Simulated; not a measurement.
# Structures of CaC: which is lowest?

Plane-wave DFT with scalar-relativistic PAW potentials, cutoff 420 eV, Γ-centred meshes chosen by cell and gap, Gaussian smearing with energies taken to zero width. Every cell was relaxed (cell and atoms) in a run of its own, within the symmetry of its start. Functional: PBE.

Relaxed structures (starts from databases or built by putting these elements on another compound's sites):
A. Pnma, 8 atoms in the computed cell, a = 6.577 Å, b = 2.762 Å, c = 7.010 Å; sites (symmetry × multiplicity) Ca .m. × 4, C .m. × 4; start: built
B. Cmcm, 4 atoms in the computed cell, a = 3.415 Å, b = 13.877 Å, c = 2.763 Å; sites (symmetry × multiplicity) Ca m2m × 4, C m2m × 4; start: built

Question: Rank them by energy. Could pressure change the order?

Answer:
```tsv
structure	group	E − E(lowest) (meV/atom)	V (Å³/atom)	gap on mesh (eV)
B	Cmcm	0.0	16.37	0.00
A	Pnma	86	15.92	0.00
```

B is lowest, 86 meV/atom under A. The two lowest differ in volume by under 3 %, too little for a first-order estimate of what pressure does to that pair (other pairs aren't weighed here); with rigid cells even 3 % in favour of the higher one would need about 28 GPa. Other structures may lie lower than all of these, and vibrations aren't counted.

Timing: of two timed runs behind this (PBE cell relaxation; inputs of 4 to 8 atoms), the shorter needed 1.7 min of wall time and the longer 7 min, on one thread of Intel Xeon Platinum 8488C (Sapphire Rapids). Launch command: `dft run input.yaml --threads 1 --pin off --max-ram 2560MiB --backend cpu --events-out ev --progress --plain --runs-dir out`. The hosts were shared, and the program was a development build.
